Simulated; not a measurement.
## ScAl₃N₄ polymorphs, one row open

Method: DFT PBE, scalar-relativistic, plane waves, PAW. All cells share a 420 eV cutoff and Γ-centred k meshes spaced at most about 0.3 Å⁻¹ (2π included). No spin polarisation.

Temperature and zero-point effects are left out. Rows are sorted by volume; energies count from the lowest form computed. Coordination counts N atoms around Al and Sc (those within 1.25 times the shortest such distance or 1.15 times the sum of covalent radii, 1.27 where that leaves under three). The table shows 6 of 11 forms computed.

```tsv
row	form	source	atoms	coordination	V (Å³/atom)	gap on mesh (eV)	ΔE (meV/atom)
1	P4/mmm	invented	8	Sc 6, Al 6	9.3	0.74	131
2	Pm-3m	invented	8	Sc 6, Al 6	9.4	2.11	187
3	Pmn2_1	invented	16	Sc 4, Al 4	11.5	3.68	0
4	P6_3mc	invented	16	Sc 4, Al 4	11.5	3.69	?
5	Cm	invented	8	Sc 4, Al 4	11.6	3.58	38
6	I-42m	invented	8	Sc 4, Al 4	11.6	2.90	54
```

The cell of row 4:

```yaml
crystal:
  lattice:
    - [6.48494, 0.00000, 0.00000]
    - [-3.24247, 5.61612, 0.00000]
    - [0.00000, 0.00000, 5.06974]
  atoms:
    - { symbol: Sc, position: [0.66667, 0.33333, 0.98623] }
    - { symbol: Sc, position: [0.33333, 0.66667, 0.48623] }
    - { symbol: Al, position: [0.83758, 0.67516, 0.49910] }
    - { symbol: Al, position: [0.83758, 0.16242, 0.49910] }
    - { symbol: Al, position: [0.32484, 0.16242, 0.49910] }
    - { symbol: Al, position: [0.67516, 0.83758, 0.99910] }
    - { symbol: Al, position: [0.16242, 0.83758, 0.99910] }
    - { symbol: Al, position: [0.16242, 0.32484, 0.99910] }
    - { symbol: N, position: [0.84328, 0.68656, 0.87470] }
    - { symbol: N, position: [0.84328, 0.15672, 0.87470] }
    - { symbol: N, position: [0.66667, 0.33333, 0.41238] }
    - { symbol: N, position: [0.31344, 0.15672, 0.87470] }
    - { symbol: N, position: [0.68656, 0.84328, 0.37470] }
    - { symbol: N, position: [0.15672, 0.84328, 0.37470] }
    - { symbol: N, position: [0.33333, 0.66667, 0.91238] }
    - { symbol: N, position: [0.15672, 0.31344, 0.37470] }
```

**Question.** Estimate the missing energy, and say where the row ranks.

**Answer.** 13 meV/atom, which puts it above row 3 and below row 5. Counting N atoms around Al and Sc, row 4 and the lowest form (row 3) both have Sc 4, Al 4.

An observed structure of this formula, if there is one, may be missing.

Kohn–Sham gaps at this level usually fall short of measured ones. Cells relaxed within their symmetry can be saddle points. Some types were kept out of the candidates beforehand, so the set may lack a known form.

The four-coordinate forms all lie below the six-coordinate ones, as expected for an Al-rich nitride. Small Al favours the tetrahedral, partly covalent bonding of wurtzite AlN, which outweighs the preference of larger Sc for the octahedral sites of rocksalt ScN. In the P6_3mc cell the mismatch is taken up locally: Sc–N bonds are longer than Al–N bonds, the axial one most of all. This form and Pmn2_1 match in coordination and volume and nearly in gap, so their small energy difference probably reflects how cation order distributes strain.

The six-coordinate forms also have the smaller gaps, plausibly because empty Sc 3d states lie lower against the N 2p valence band. Coordination alone does not set the gap, however, as P4/mmm and Pm-3m differ widely. Their compactness means pressure should favour octahedral forms, with P4/mmm ahead of Pm-3m at least initially, being both denser and lower in energy. The ranking does not test stability against separation into AlN and ScN.
